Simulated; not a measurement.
input.yaml

```yaml
crystal:
  lattice:
    - [2.23185017, -3.7932285796, 0.0]
    - [2.23185017, 3.7932285796, 0.0]
    - [0.0, 0.0, 4.5346411306]
  atoms:
    - { symbol: Ga, position: [0.8442341977, 0.1557658023, 0.0855794111] }
    - { symbol: Ga, position: [0.6557658023, 0.3442341977, 0.5855794111] }
    - { symbol: Ga, position: [0.1557658023, 0.8442341977, 0.9144205889] }
    - { symbol: Ga, position: [0.3442341977, 0.6557658023, 0.4144205889] }
hamiltonian:
  xc: r2scan
  pseudopotentials:
    kind: paw
    paw:
      Ga: "pseudopotentials/Ga.paw"
basis:
  ecutwfc: 500
  fft_grid_basis: typed
kpoints:
  mp_grid: { grid: [8, 8, 7], shift: [0, 0, 0] }
magnetization:
  spin_polarized: false
scf:
  occupations: { method: gaussian, width: 0.2 }
  lower_state_search: "off"
output:
  stress: true
```

Terminal output

```
Engine: dft, aarch64-unknown-linux-gnu
Pseudopotentials: kind: paw
Pseudopotential: Ga, paw, valence charge 13, recommended cutoff 500 eV (meta_gga) 
Functional definition: r2SCAN
  parameter k0 = 0.174
  parameter k1 = 0.065
  parameter a1 = 4.9479
  exchange = r2scan_x(k0 = k0, k1 = k1, a1 = a1)
  correlation = r2scan_c
Crystal: 4 atoms, lattice volume = 76.780 Å³
Basis set: ecut = 500 eV, 1945 PW (Γ), exchange–correlation on 144×144×144 points (64 copies of the dense FFT grid, shifted against one another)
Bands: 30, of which v1, the nominal top of the filled ones, is band 26 counted from 1 (25 counted from 0)
Symmetry: 8 space group operations
Space group: Cmce (ITA 64), of the structure as read, at distance tolerance 4.3e-5 Å
k-points: 84 of 448
Non-local potential: Ga, projectors of the file, l = 0: 2, l = 1: 2, l = 2: 3, l = 3: 1
PAW form: soft (Blöchl's): semilocal exchange-correlation on the pseudo side does not see the compensation charge
PAW frozen core: Ga, regenerated for the run's functional (the file was generated under x = pbe(κ = 0.804, μ = 0.2195149727645171), c = pbe(β = 0.06672455060314922))
PAW one-centre angular grid: Ga, 590 points (default); XC on 160 Gauss nodes
Initial density: superposition of atomic densities (neutral atoms: chi_scale 0, normalization atom), corrected by the library's trained network
Initial wavefunctions: pseudopotential atomic-orbital guess
Functional: x = r2scan, c = r2scan; τ floored in thin density (d = 2e-4 eV/Å³)
SCF iter   1: F=-15161.032721 eV  HF=-15161.050451 eV  |F-HF|=1.77e-2  |Δ(HF+E_count)|=         —  Δρ=1.13e-2  dr2=4.13e-2  dr2_τ=4.97e-3  ethr=1.77e-3  ⟨swp⟩=5.1  Hψ=9812  notcnv=0
SCF iter   2: F=-15161.071286 eV  HF=-15161.074155 eV  |F-HF|=2.87e-3  |Δ(HF+E_count)|=   2.37e-2  Δρ=3.13e-3  dr2=4.90e-3  dr2_τ=1.19e-4  ethr=7.94e-5  ⟨swp⟩=2.0  Hψ=6015  notcnv=0
SCF iter   3: F=-15161.072520 eV  HF=-15161.073491 eV  |F-HF|=9.70e-4  |Δ(HF+E_count)|=   6.64e-4  Δρ=2.64e-3  dr2=3.31e-3  dr2_τ=1.06e-5  ethr=9.43e-6  ⟨swp⟩=2.0  Hψ=4536  notcnv=0
SCF iter   4: F=-15161.072985 eV  HF=-15161.073102 eV  |F-HF|=1.16e-4  |Δ(HF+E_count)|=   3.89e-4  Δρ=9.13e-4  dr2=5.18e-4  dr2_τ=1.90e-6  ethr=6.36e-6  ⟨swp⟩=2.2  Hψ=3821  notcnv=0
SCF iter   5: F=-15161.073084 eV  HF=-15161.073088 eV  |F-HF|=3.48e-6  |Δ(HF+E_count)|=   1.38e-5  Δρ=2.50e-4  dr2=4.19e-5  dr2_τ=1.08e-7  ethr=9.96e-7  ⟨swp⟩=2.7  Hψ=4584  notcnv=0
SCF iter   6: F=-15161.073088 eV  HF=-15161.073088 eV  |F-HF|=7.93e-8  |Δ(HF+E_count)|=   4.87e-8  Δρ=3.01e-5  dr2=9.15e-7  dr2_τ=8.50e-9  ethr=8.05e-8  ⟨swp⟩=2.0  Hψ=3076  notcnv=0
SCF iter   7: F=-15161.073088 eV  HF=-15161.073088 eV  |F-HF|=1.54e-8  |Δ(HF+E_count)|=   1.95e-7  Δρ=5.39e-6  dr2=4.22e-8  dr2_τ=2.10e-10  ethr=1.92e-10  ⟨swp⟩=3.0  Hψ=11697  notcnv=0
SCF 1 converged in 7 iterations: F = -15161.073088 eV  dr2 = 4.22e-8
SCF converged after 7 iterations
Free energy (F): -15161.073088 eV
Harris-Foulkes:  -15161.073088 eV  (|F-HF|=1.54e-8)
Internal energy: -15161.056587 eV  (E = F + TS)
E sigma→0 (E₀):  -15161.064837 eV
Entropy (-TS):   -0.016501 eV (-4.125 meV/atom)
Fermi energy:    9.214330 eV
--- Per-component energies (eV) ---
  E_band       = -196.737363
  E_kinetic    = 459.855035
  E_local      = -7550.827382  (includes V_loc(G=0)·N_el)
  E_nonlocal   = 1699.044570
  E_hartree    = 3552.035363
  E_xc         = -250.425324
  E_vxc        = -239.889002  (∫ρ·V_xc dr)
  E_paw        = -8005.222352  (= ΣΔE_a)
  E_vpaw       = -1682.052242  (= ΣTr[D̂ρ^β])
  E_aug_tail   = -0.000185  (compensation charges beyond the density's cutoff)
  E_vtau       = 13.071679  (kinetic-family band-sum trace: ∫τ·v_τ [+ j·A + Jᵃ·Aᵃ] dr)
  E_ewald      = -5062.904033
  E_core_change = -2.612279  (= ΣΔE_core)
  E_smearing   = -0.016501  (= −TS)
  E_closure    = -0.000000  (closes the sum)
  Σ components = -15161.073088   (vs F -15161.073088, Δ=0.00e0)
--- Stress (GPa, compression-positive) ---
       -0.065652       0.000000       0.000000
        0.000000       0.014056       0.000000
        0.000000       0.000000       0.024238
  P = ⅓ Tr σ = -0.0091 GPa (-0.091 kbar)
```

Command:

```sh
dft run input.yaml --threads 2 --pin off --max-ram 5120MiB --backend cpu --events-out ev --progress --plain --runs-dir out
```

On 2 threads of Arm Neoverse V1 (shared host) this took about 15 s of wall time and 29 s of CPU time, with 0.65 GiB at the peak.
